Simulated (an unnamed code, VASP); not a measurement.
One calculation of GaPH, two programs

INCAR

```
SYSTEM = GaPH
  PREC = Accurate
  ENCUT = 520
  EDIFF = 1E-7
  ISMEAR = 0
  SIGMA = 0.05
  LREAL = .False.
  LASPH = .True.
  NELM = 150
  ALGO = Fast
  ISIF = 2
  LWAVE = .False.
  LCHARG = .False.
  ISPIN = 2
  MAGMOM = 0 0 1
  LORBIT = 11
  LDIPOL = .True.
  IDIPOL = 3
  DIPOL = 0.5 0.5 0.303
  GGA = PE
  IVDW = 12
  NBANDS = 20
```

File KPOINTS:

```
Automatic mesh
0
Gamma
  9 9 1
  0 0 0
```

File POSCAR:

```
GaPH
1.0
    3.8810983029      0.0000000000      0.0000000000
   -1.9405491515      3.3611297249      0.0000000000
    0.0000000000      0.0000000000     17.3954031429
Ga P H
1 1 1
Direct
    0.3333333333      0.6666666667      0.2526761298
    0.6666666667      0.3333333333      0.2299458062
    0.3333333333      1.1666666667      0.4251354845
```

Input for the unnamed code:

```yaml
crystal:
  lattice:
    - [3.8810983029, 0.0, 0.0]
    - [-1.9405491515, 3.3611297249, 0.0]
    - [0.0, 0.0, 17.3954031429]
  atoms:
    - { symbol: Ga, position: [0.3333333333, 0.6666666667, 0.2526761298] }
    - { symbol: P, position: [0.6666666667, 0.3333333333, 0.2299458062] }
    - { symbol: H, position: [0.3333333333, 1.1666666667, 0.4251354845], spin: 1.0 }
basis:
  ecutwfc: 420
kpoints:
  mp_grid: { grid: [9, 9, 1] }
hamiltonian:
  xc: pbe
  dispersion: d3bj
scf:
  occupations: { method: gaussian, width: 0.05 }
output:
  forces: true
  eigenvalues: true
  populations: true
magnetization:
  spin_polarized: true
efield:
  axis: 3
  dipole_correction: true
  ramp_width: 0.04
```

Alike in both runs: task single point; functional PBE; dispersion D3(BJ); k mesh 9 × 9 × 1; occupations gaussian, width 0.05 eV; collinear spin.

```csv
,VASP,unnamed code
version,VASP 6.6.1,unnamed code
potentials or method,"VASP PAW PBE potentials, release 64 (Ga_d, P, H)","scalar-relativistic, plane waves, PAW"
plane-wave cutoff (eV),520,420
valence electrons in the cell,19,19
```

```tsv
	VASP	unnamed code	unnamed code less VASP
gap on the k mesh at the Fermi level (eV)	1.68	1.66	-0.014
least direct gap on the mesh (eV)	2.10	2.10	-0.005
rms of the force components (eV/Å)	0.024	0.023	-0.0009
net moment per atom (μB)	0.33	0.33	0.000
size of the moment on the site where the two differ most (μB)	0.38	0.91	+0.538
```

Site moments also hang on the region over which each program counts them. Atom by atom the forces differ by 0.002 eV/Å (rms over components). The unnamed code warned: «stability_check_not_made».

Time and hardware:

- unnamed code: 18 s of wall time on 1 thread of an Intel Xeon Platinum 8275CL (Skylake/Cascade Lake), started by `dft run input.yaml --threads 1 --pin off --max-ram 3072MiB --backend cpu --events-out ev --progress --plain --runs-dir out`.

Each run was timed once on a host shared with other jobs, which can slow it. A run may also have computed things that aren't shown. The unnamed code was a development build. These times show the scale of the cost.
